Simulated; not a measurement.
Method: DFT PBE, scalar-relativistic, plane waves, PAW. Settings: cutoff 420 eV, Γ-centred meshes spaced at most about 0.3 Å⁻¹, and about 0.25 Å⁻¹ or finer for metals (2π included), Gaussian smearing. Collinear spin in cells that started with moments and kept them past the coarse steps, no spin elsewhere.

All energies are static (0 K, no zero-point motion). All come from trial cells, and lower structures may exist.

Task: Order these relaxed structures of GdNbO₄ by energy, lowest first, with the energy over the lowest of them.
A.

```
CELL_PARAMETERS angstrom
3.01573 0.00000 0.00000
0.00000 3.01573 0.00000
0.00000 0.00000 6.80842
ATOMIC_POSITIONS crystal
Gd 0.50000 0.50000 0.50000
Nb 0.00000 0.00000 0.00000
O 0.00000 0.00000 0.67488
O 0.00000 0.00000 0.32512
O 0.50000 0.50000 0.14716
O 0.50000 0.50000 0.85284
```

B.

```
CELL_PARAMETERS angstrom
2.85306 -3.06503 0.00000
2.85306 3.06503 0.00000
0.00000 0.00000 4.02504
ATOMIC_POSITIONS crystal
Gd 0.50000 0.50000 0.00000
Nb 0.00000 0.00000 0.50000
O 0.16213 0.83787 0.00000
O 0.83787 0.16213 0.00000
O 0.00000 0.50000 0.50000
O 0.50000 0.00000 0.50000
```

Result: B (0 meV/atom), A (174 meV/atom). Forms: B Cmmm, moments up to 6.5 μB; A P4/mmm, moments up to 6.8 μB. Counting O atoms around Gd and Nb (those within 1.25 times the shortest such distance or 1.15 times the sum of covalent radii, 1.27 where that leaves under three; a plus sign parts nearer from farther groups): B has Gd 2+8, Nb 8; A has Gd 10, Nb 10.

In such compounds of Gd a zero gap at this level may well be an artefact, since no Hubbard U is applied. Another magnetic order may lie lower. Cells relaxed within their symmetry can be saddle points. Some structure types and database cells were kept out of the candidates from the start, so a known form may be missing.

Run times: of two of the runs behind this (PBE cell relaxation; inputs of 6 atoms), the shorter needed 2.7 min of wall time and the longer 9 min, on one thread of Arm Neoverse V1. Launch command: `dft run input.yaml --threads 1 --pin off --max-ram 2560MiB --backend cpu --events-out ev --progress --plain --runs-dir out`. The hosts were shared, so the times are rough. The program was a development build.
